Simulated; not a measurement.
# InP: the crystal squeezed far

An exercise on one series of results from a longer session: the logs are not shown, and one member is left open.

Computed with an electronic-structure code (DFT r²SCAN, with the methods named in each step, unless a step's input says otherwise).

### The structure to begin with

It takes space group Fm-3m (No. 225, cubic). Conventional cell: a = 5.496 Å, b = 5.496 Å, c = 5.496 Å, α = 90.00°, β = 90.00°, γ = 90.00°. Around In (site symmetry m-3m) lie 6 P at 2.75 Å. Around P (site symmetry m-3m) lie 6 In at 2.75 Å.

Structure file:

```
In P
1.0
     0.00000    2.74776    2.74776
     2.74776    0.00000    2.74776
     2.74776    2.74776    0.00000
In P
1 1
Cartesian
  0.0000 0.0000 0.0000
  2.7478 2.7478 2.7478
```

Whether this phase is the stable one at these pressures isn't tested.

Atoms are numbered in the order of the input: In1, P2.

Set-up of the first run:

input.yaml

```yaml
crystal:
  lattice:
    - [0.0, 2.747757028, 2.747757028]
    - [2.747757028, 0.0, 2.747757028]
    - [2.747757028, 2.747757028, 0.0]
  atoms:
    - { symbol: In, position: [0.0, 0.0, 0.0] }
    - { symbol: P, position: [0.5, 0.5, 0.5] }
kpoints:
  mp_grid: { grid: [14, 14, 14] }
  band_path:
    path:
      - [0.0, 0.0, 0.0]
      - [0.5, 0.0, 0.5]
      - [0.625, 0.25, 0.625]
      - [0.375, 0.375, 0.75]
      - [0.0, 0.0, 0.0]
      - [0.5, 0.5, 0.5]
      - [0.5, 0.25, 0.75]
      - [0.5, 0.0, 0.5]
    npoints: 14
scf:
  occupations: { method: fermi_dirac, width: 0.05 }
hamiltonian:
  xc: r2scan
  pseudopotentials: { kind: all_electron, lapw: { basis_error: 0.001 } }
output:
  forces: true
  stress: true
  eigenvalues: true
  populations: true
  dos: { projected: true, de: 0.2, e_range: [-14, 8] }
```

Started as:

```sh
$ dft run input.yaml --threads 1 --pin off --max-ram 2048MiB --backend cpu --events-out ev --progress --plain --runs-dir out
```

Steps of the session up to this table: The reference volume, LAPW; Volume scaled by 1, crystal datasets; Volume scaled by 0.94, LAPW; Volume scaled by 0.88, LAPW; Volume scaled by 0.8, LAPW; Volume scaled by 0.8, crystal datasets; Volume scaled by 0.72, LAPW; Volume scaled by 0.64, LAPW; Volume scaled by 0.55, LAPW; Volume scaled by 0.55, crystal datasets.

One of the session's tables, all rows but one given; the rest of the session is left out.

| method | volume over the first | volume (Å³/atom) | pressure (GPa) |
| --- | --- | --- | --- |
| LAPW | 1 | 20.746 | 0.02 |
| LAPW | 0.94 | 19.501 | 6.06 |
| LAPW | 0.88 | 18.257 | 14.58 |
| LAPW | 0.8 | 16.597 | 31.63 |
| LAPW | 0.72 | 14.937 | 59.04 |
| LAPW | 0.64 | 13.277 | 104.19 |
| LAPW | 0.55 | 11.410 | 194.19 |
| PAW | 1 | 20.746 | 0.02 |
| PAW | 0.94 | 19.501 | 6.07 |
| PAW | 0.88 | 18.257 | 14.59 |
| PAW | 0.8 | 16.597 | 31.66 |
| PAW | 0.72 | 14.937 | 59.11 |
| PAW | 0.64 | 13.277 | 104.31 |
| PAW | 0.55 | 11.410 | 194.44 |
| PAW (level accurate) | 0.55 | 11.410 | 194.34 |
| crystal datasets | 1 | 20.746 | 0.02 |
| crystal datasets | 0.8 | 16.597 | 31.62 |
| crystal datasets | 0.55 | ? | ? |

Estimate the missing values for crystal datasets, 0.55.

The run gave: volume (Å³/atom): 11.410; pressure (GPa): 194.20.

To keep in mind: Rows by PAW come from runs of the same series that aren't printed here. Warnings in the runs' records: crystal datasets made.

Run times: 19 timed runs behind this (inputs of 2 atoms) took 6.3 to 48 s of wall time each (median 20 s), on one thread of Arm Neoverse V1. The hosts were shared, so the times are rough. The program was a development build.
